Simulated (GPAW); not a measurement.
The system is SnGe.

```
CELL_PARAMETERS angstrom
0.00000 2.90110 2.90110
2.90110 0.00000 2.90110
2.90110 2.90110 0.00000
ATOMIC_POSITIONS crystal
Sn 0.50000 0.50000 0.50000
Ge 0.00000 0.00000 0.00000
```

The cell was built by a generator and needn't be a form met in nature.

Base run:

```yaml
Program: GPAW 26.7.0
Functional: PBEsol
Potentials_or_basis: PAW data sets generated in the run's folder for this functional
Cutoff: 600 eV
Basis: pw
k_mesh: 8 × 8 × 8
Occupations: fermi-dirac, width 0.05 eV
Spin: no spin polarisation
```

Its results: pressure -3.2 GPa.

**Question.** The run is repeated on the same cell with these changes: functional from PBEsol to PW91. What comes out?

**Answer.** Pressure -0.2 GPa.

PW91 binds less tightly than PBEsol, so the same cell stands under more pressure.

Wall times with 2 atoms in the input: PBEsol band structure, 23 s; PW91 band structure, 23 s. They ran on one thread of Intel Xeon 6975P-C (Granite Rapids). Each time covers all that its run computed. The hosts were shared, so the times are rough.
